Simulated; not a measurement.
Input

```yaml
crystal:
  lattice:
    - [0.0, 2.5175847566, 2.5175847566]
    - [2.5175847566, 0.0, 2.5175847566]
    - [2.5175847566, 2.5175847566, 0.0]
  atoms:
    - { symbol: Cr, position: [0.125, 0.125, 0.125] }
    - { symbol: Cr, position: [0.875, 0.875, 0.875] }
hamiltonian:
  xc: blyp
  pseudopotentials:
    kind: paw
    paw:
      Cr: "pseudopotentials/Cr.paw"
basis:
  ecutwfc: 420
  fft_grid_basis: typed
kpoints:
  mp_grid: { grid: [12, 12, 12], shift: [0, 0, 0] }
magnetization:
  spin_polarized: false
scf:
  occupations: { method: fermi_dirac, width: 0.1 }
  lower_state_search: "off"
output:
  stress: true
```

and its output:

```
Engine: dft, x86_64-unknown-linux-gnu
Pseudopotentials: kind: paw
Pseudopotential: Cr, paw, valence charge 14, recommended cutoff 420 eV (normal) 
Functional definition: BLYP
  parameter beta = 0.0042
  parameter a = 0.04918
  parameter b = 0.132
  parameter c = 0.2533
  parameter d = 0.349
  exchange = b88_x(beta = beta)
  correlation = lyp_c(a = a, b = b, c = c, d = d)
Crystal: 2 atoms, lattice volume = 31.914 Å³
Basis set: ecut = 420 eV, 609 PW (Γ), exchange–correlation on 48×48×48 points (8 copies of the dense FFT grid, shifted against one another)
Bands: 18, of which v1, the nominal top of the filled ones, is band 14 counted from 1 (13 counted from 0)
Symmetry: 48 space group operations
Space group: Fd-3m (ITA 227), of the structure as read, at distance tolerance 3.2e-5 Å
k-points: 72 of 1728
Non-local potential: Cr, projectors of the file, l = 0: 3, l = 1: 2, l = 2: 3, l = 3: 1
PAW form: soft (Blöchl's): semilocal exchange-correlation on the pseudo side does not see the compensation charge
PAW frozen core: Cr, regenerated for the run's functional, and the local potential with it (the file was generated under x = pbe(κ = 0.804, μ = 0.2195149727645171), c = pbe(β = 0.06672455060314922))
PAW one-centre angular grid: Cr, 590 points (default); XC on 64 Gauss nodes
Initial density: superposition of atomic densities (neutral atoms: chi_scale 0, normalization atom), corrected by the library's trained network
Initial wavefunctions: pseudopotential atomic-orbital guess
Functional: x = b88, c = lyp
SCF iter   1: F=—  HF=-6765.713852 eV  |F-HF|=—  |Δ(HF+E_count)|=         —  Δρ=2.42e-2  dr2=1.89e-1  ethr=1.77e-3  ⟨swp⟩=3.1  Hψ=4969  notcnv=0
SCF iter   2: F=—  HF=-6765.681351 eV  |F-HF|=—  |Δ(HF+E_count)|=   3.25e-2  Δρ=8.43e-3  dr2=2.92e-2  ethr=6.75e-4  ⟨swp⟩=2.2  Hψ=2171  notcnv=0
SCF iter   3: F=—  HF=-6765.676044 eV  |F-HF|=—  |Δ(HF+E_count)|=   5.31e-3  Δρ=3.17e-3  dr2=4.69e-3  ethr=1.04e-4  ⟨swp⟩=1.7  Hψ=1437  notcnv=0
SCF iter   4: F=—  HF=-6765.675547 eV  |F-HF|=—  |Δ(HF+E_count)|=   4.97e-4  Δρ=9.12e-4  dr2=2.06e-4  ethr=1.67e-5  ⟨swp⟩=2.0  Hψ=1733  notcnv=0
SCF iter   5: F=—  HF=-6765.675637 eV  |F-HF|=—  |Δ(HF+E_count)|=   8.97e-5  Δρ=1.87e-4  dr2=1.51e-5  ethr=7.36e-7  ⟨swp⟩=2.2  Hψ=1700  notcnv=0
SCF iter   6: F=—  HF=-6765.675655 eV  |F-HF|=—  |Δ(HF+E_count)|=   1.80e-5  Δρ=4.85e-5  dr2=4.78e-7  ethr=5.39e-8  ⟨swp⟩=2.0  Hψ=1720  notcnv=0
SCF iter   7: F=-6765.675656 eV  HF=-6765.675656 eV  |F-HF|=5.63e-8  |Δ(HF+E_count)|=   9.49e-7  Δρ=1.34e-5  dr2=3.85e-8  ethr=3.57e-10  ⟨swp⟩=4.0  Hψ=4150  notcnv=0
SCF 1 converged in 7 iterations: F = -6765.675656 eV  dr2 = 3.85e-8
SCF converged after 7 iterations
Free energy (F): -6765.675656 eV
Harris-Foulkes:  -6765.675656 eV  (|F-HF|=5.63e-8)
Internal energy: -6765.550043 eV  (E = F + TS)
E sigma→0 (E₀):  -6765.612849 eV
Entropy (-TS):   -0.125612 eV (-62.806 meV/atom)
Fermi energy:    13.250964 eV
--- Per-component energies (eV) ---
  E_band       = -435.322161
  E_kinetic    = 694.242813
  E_local      = -3380.217827  (includes V_loc(G=0)·N_el)
  E_nonlocal   = 169.872481
  E_hartree    = 1462.562547
  E_xc         = -274.138513
  E_vxc        = -348.393626  (∫ρ·V_xc dr)
  E_paw        = -2418.475317  (= ΣΔE_a)
  E_vpaw       = -495.962160  (= ΣTr[D̂ρ^β])
  E_aug_tail   = 0.000738  (compensation charges beyond the density's cutoff)
  E_ewald      = -3019.426546
  E_core_change = 0.029581  (= ΣΔE_core)
  E_smearing   = -0.125612  (= −TS)
  E_closure    = 0.000000  (closes the sum)
  Σ components = -6765.675656   (vs F -6765.675656, Δ=0.00e0)
--- Stress (GPa, compression-positive) ---
        8.978001      -0.000000      -0.000000
        0.000000       8.978001      -0.000000
        0.000000      -0.000000       8.978001
  P = ⅓ Tr σ = 8.9780 GPa (89.780 kbar)
```

Launched by

```sh
dft run input.yaml --threads 2 --pin off --max-ram 5120MiB --backend cpu --events-out ev --progress --plain --runs-dir out
```

On 2 threads of Intel(R) Xeon(R) 6975P-C (Granite Rapids) (shared host) this took about 0.64 s of wall time and 1.1 s of CPU time.
